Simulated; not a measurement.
**Structure optimisation: cadmium, dhcp**

The calculation used an electronic-structure code, DFT, LDA (PW92), plane waves (420 eV) with PAW, scalar-relativistic. (PAW data from PBE, frozen cores regenerated.)

k-point mesh 12×12×3, Fermi-Dirac smearing 0.1 eV, no spin polarisation. Cell and atoms relax.

Starting structure:

```
Cd
1.0
     3.12529    0.00000    0.00000
    -1.56265    2.70658    0.00000
     0.00000    0.00000   10.20721
Cd
4
Direct
  0.00000 0.00000 0.00000
  0.00000 0.00000 0.50000
  0.33333 0.66667 0.25000
  0.66667 0.33333 0.75000
```

Question: The pressure at the start is -4.4 GPa. By how much does the volume change?

Answer: From 21.59 to 19.87 Å³ per atom, -8.0 %. The final cell has a = 3.068 Å, c = 9.749 Å (c/a = 3.178).

Question: How much energy does the relaxation gain?

Answer: 27.1 meV per atom.

The run behind this (4 atoms in its input) took 10 s (wall time) on 2 threads of Intel Xeon 6975P-C (Granite Rapids). The host was shared with other jobs. The program was a development build.
